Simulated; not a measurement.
**RuAs (rocksalt): a single-point run**

The task is a single-point run on RuAs (rocksalt). The structure is shown as the input types it.

Program: an electronic-structure code. Level of theory: DFT r2SCAN, scalar-relativistic, plane waves, PAW. These are calculated values, not measurements.

2 further runs of the same task are left out: 1 that didn't finish, 1 set aside as unsound or not needed. Runs told in other sessions of the task aren't counted.

## (1) The system as given

The structure is cubic, space group Fm-3m (No. 225). Conventional cell: a = 3.529 Å, b = 3.529 Å, c = 3.529 Å, α = 90.00°, β = 90.00°, γ = 90.00°. Ru (site symmetry m-3m) has 6 As at 1.76 Å in its first shell of neighbours. As (site symmetry m-3m) has 6 Ru at 1.76 Å in its first shell of neighbours.

Structure file:

```
CELL_PARAMETERS angstrom
0.00000 1.76464 1.76464
1.76464 0.00000 1.76464
1.76464 1.76464 0.00000
ATOMIC_POSITIONS crystal
Ru 0.50000 0.50000 0.50000
As 0.00000 0.00000 0.00000
```

## (2) The calculation

The input, input.yaml:

```yaml
crystal:
  lattice:
    - [0.0, 1.76464008, 1.76464008]
    - [1.76464008, 0.0, 1.76464008]
    - [1.76464008, 1.76464008, 0.0]
  atoms:
    - { symbol: Ru, position: [0.5, 0.5, 0.5] }
    - { symbol: As, position: [0.0, 0.0, 0.0] }
basis:
  ecutwfc: 500
  ecutrho_ratio: 4
kpoints:
  mp_grid: { grid: [12, 12, 12] }
hamiltonian:
  xc: r2scan
scf:
  occupations: { method: gaussian, width: 0.05 }
  max_iter: 80
output:
  forces: true
  stress: true
```

Started as:

```sh
> dft run input.yaml --threads 2 --pin off --max-ram 2662MiB --backend cpu --events-out ev --progress --plain --runs-dir out
```

Q: Will this input give a usable result? If not, why, and what should change?

This run ends as converged. It gives a pressure of 2089 GPa, which is large; a structure far from rest gives such values too, whatever the setting.

The structure is squeezed far below its natural size. The shortest distance in the input is 1.76 Å, between atoms 1 (Ru) and 2 (As).

Fix: use the intended lattice or bond lengths.

Run times: of two timed runs behind this (inputs of 2 atoms), the shorter took 1.4 s of wall time and the longer 2.8 s, on 2 threads of Arm Neoverse V2. Among them: r2SCAN single point, 2.8 s. The hosts were shared with other jobs. The program was a development build.
